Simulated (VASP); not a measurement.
Crystal: TlS.

```
Tl S
1.0
     0.00000    2.92866    2.92866
     2.92866    0.00000    2.92866
     2.92866    2.92866    0.00000
Tl S
1 1
Cartesian
  0.0000 0.0000 0.0000
  2.9287 2.9287 2.9287
```

The cell was built by a generator and needn't be a form met in nature.

- Program: VASP 6.6.1
- Task: relaxation of cell and atoms
- Functional: PBEsol
- Dispersion: D3(BJ)
- Potentials or basis: VASP PAW PBE potentials, release 64 (Tl_d, S)
- Cutoff: 600 eV
- k mesh: 8 × 8 × 8
- Occupations: fermi-dirac, width 0.05 eV
- Spin: no spin polarisation

At the start: pressure -5.3 GPa; volume 25.12 Å³/atom.

**Question.** Where does the relaxation end?

**Answer.** Over 3 steps the energy falls by 46.3 meV/atom and the volume is 22.59 Å³/atom (-10.1 %); space group Fm-3m (No. 225, to 0.05 Å).

The path:
| step | energy change (eV) | largest force (eV/Å) | pressure (GPa) | volume (Å³) |
| --- | --- | --- | --- | --- |
| 1 | 0.0000 | 0.0000 | -5.27 | 50.24 |
| 2 | -0.0902 | 0.0000 | 1.12 | 44.46 |
| 3 | -0.0926 | 0.0000 | 0.00 | 45.19 |

Final structure:
```yaml
crystal:
  lattice:
    - [0.00000, 2.82703, 2.82703]
    - [2.82703, 0.00000, 2.82703]
    - [2.82703, 2.82703, 0.00000]
  atoms:
    - { symbol: Tl, position: [0.00000, 0.00000, 0.00000] }
    - { symbol: S, position: [0.50000, 0.50000, 0.50000] }
```

Caveat: the PAW data sets were made with another functional, which shifts forces and pressure a little; pairwise dispersion overbinds metals, which lowers pressure and volume.

The PBEsol+D3(BJ) cell relaxation behind this (2 atoms in its input) needed 55 s of wall time on one MPI rank of Intel Xeon Platinum 8488C (Sapphire Rapids). Command: `mpirun -np 1 vasp_std > vasp.out`. The host was shared, so the time is rough.
